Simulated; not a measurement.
## A Zn vacancy and a S vacancy, 5.84 Å apart on the ideal sites in zincblende ZnS, 62 atoms, charge 0

All numbers come from an electronic-structure code (PAW, plane waves, no spin–orbit coupling) at the single k point (¼, ¼, ¼) without its symmetry partners. The atoms were relaxed with PBEsol in a fixed cell; other functionals are single points on those atoms unless said otherwise. The valence top and gap of the host come from its small cell on a dense mesh, with the band extrema sought between the mesh points, lined up by the mean potential, PBEsol gap 2.09 eV, HSE06 gap 3.46 eV.

Cell: a = 10.713 Å, b = 10.713 Å, c = 10.713 Å, α = 90.00°, β = 90.00°, γ = 90.00°.

Nearest atoms after relaxation, from the placed atom (for vacancies from the middle of the vacant sites): Zn at 1.02 Å, S at 1.26 Å, Zn at 2.89 Å, Zn at 2.89 Å, S at 2.94 Å, S at 2.94 Å.

Chemical potentials μ are those of reference phases of the elements at zero temperature by the same functional (the usual solids, diamond for C, grey Sn, and the molecules H2, N2, O2, F2, Cl2, Br2 and S8).

| functional | E(defect) − E(host) − Σ nμ + q·E_VBM (eV) | monopole (eV) | alignment (eV) | formation energy at E_F = VBM (eV) | moment (μB) | wall time, shared host |
| --- | --- | --- | --- | --- | --- | --- |
| PBEsol | 5.29 | 0.00 | 0.00 | 5.29 | 0 (no spin) | 4.4 s on NVIDIA GB200 (relaxation) |
| HSE06 | 5.62 | 0.00 | 0.00 | 5.62 | 0 (no spin) | 21 s on NVIDIA GB200 |

HSE06 one-electron levels near the gap (the ten most localised at most), from the host's valence top:

| level (eV) | spin | filling | atoms sharing it | element of the atom with most weight |
| --- | --- | --- | --- | --- |
| -0.28 | both | 2.00 | 37.9 | spread |
| -0.08 | both | 2.00 | 4.7 | S |
| 0.10 | both | 2.00 | 9.4 | S |
| 0.16 | both | 2.00 | 7.4 | S |
| 3.69 | both | 0.00 | 12.1 | Zn |

All elements are taken at their own reference at once; growth conditions shift these energies, within the limits that competing phases set.

One k point and a cell of this size can leave errors of several tenths of an eV in such numbers.
